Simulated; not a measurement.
**Property card for MgZn$_{2}$O$_{3}$**

These are results of an electronic-structure code, DFT PBE, scalar-relativistic, plane waves, PAW, not measurements.

Plane waves to 420 eV, a k mesh through Γ of 12×12×4 on the computed 6-atom cell and Gaussian smearing (0.02 eV); no spin polarisation.

The structure is relaxed at this level of theory with its symmetry kept, and needn't be the ground state of this composition.

Space group P3m1 (No. 156), trigonal, a = 3.268 Å, c = 7.964 Å. Around Mg lie 4 O at 1.99–2.00 Å; around Zn on its first site lie 4 O at 2.00 Å; around Zn on its second site lie 4 O at 2.00–2.01 Å; O on its first site is surrounded by 3 Mg at 1.99 Å and 1 Zn at 2.00 Å; around O on its second site lie 4 Zn at 2.00 Å; O on its third site is surrounded by 1 Mg at 2.00 Å and 3 Zn at 2.01 Å.

* Volume per atom: 12.27 Å³
* Formation energy from the elements' standard states (uncorrected): -1.813 eV/atom
* Kohn–Sham band gap: 1.24 eV
* Orbital (Löwdin) character of the top 1 eV of the valence band: O 2p 77 %, Zn 3d 20 %
* Orbital (Löwdin) character of the lowest 1 eV of the conduction band: Zn 4s 44 %, O 2s 21 %, O 2p 19 %, Mg 3s 13 %
* Bader charge by site (e): Mg (1 in the cell) 1.70, Zn (1 in the cell) 1.19, Zn (1 in the cell) 1.19, O (1 in the cell) -1.56, O (1 in the cell) -1.21, O (1 in the cell) -1.32

The cell was found from a structure generator's guess, not taken from experiment. Kohn–Sham gaps at this level usually fall short of measured ones. Löwdin shares on free-atom orbitals overweight diffuse shells in the empty bands.

Wall-clock times with 6 atoms in the input, where recorded: PBE cell relaxation, 2.3 min; PBE single point, 3.6 min. They ran on one thread of AMD EPYC (Zen 3). Launch command: `dft run input.yaml --threads 1 --pin off --max-ram 2560MiB --backend cpu --events-out ev --progress --plain --runs-dir out`. Each time covers all that its run computed. The hosts were shared, so the times are rough. The program was a development build.
